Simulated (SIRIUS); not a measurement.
AlCl:

```
CELL_PARAMETERS angstrom
0.00000 2.84863 2.84863
2.84863 0.00000 2.84863
2.84863 2.84863 0.00000
ATOMIC_POSITIONS crystal
Al 0.50000 0.50000 0.50000
Cl 0.00000 0.00000 0.00000
```

The cell was built by a generator and needn't be a form met in nature.

Base run:

```yaml
Program: SIRIUS 7.10.0
Functional: PBE
Potentials_or_basis: PseudoDojo 0.4.1 PBE standard (scalar relativistic)
Cutoff: 807 eV
Density_cutoff: 3227 eV
k_mesh: 8 × 8 × 8
Occupations: fermi-dirac, width 0.05 eV
Spin: no spin polarisation
```

Its results: band gap on the k mesh 0.53 eV; pressure 5.6 GPa.

Question: The run is repeated on the same cell with these changes: functional from PBE to BLYP; libxc names from ["XC_GGA_X_PBE", "XC_GGA_C_PBE"] to ["XC_GGA_X_B88", "XC_GGA_C_LYP"]. What comes out?

Answer: Band gap on the k mesh 0.29 eV; pressure 9.5 GPa.

Caveats: the potentials were made for another functional, which shifts forces and pressure (some runs).

A k mesh can miss the band edges.

Wall-clock times with 2 atoms in the input: BLYP single point, 16 s on one thread of Arm Neoverse V2; PBE single point, 21 s on one thread of Arm Neoverse V1. The times give a sense of scale, and aren't a controlled comparison. The hosts were shared, so the times are rough.
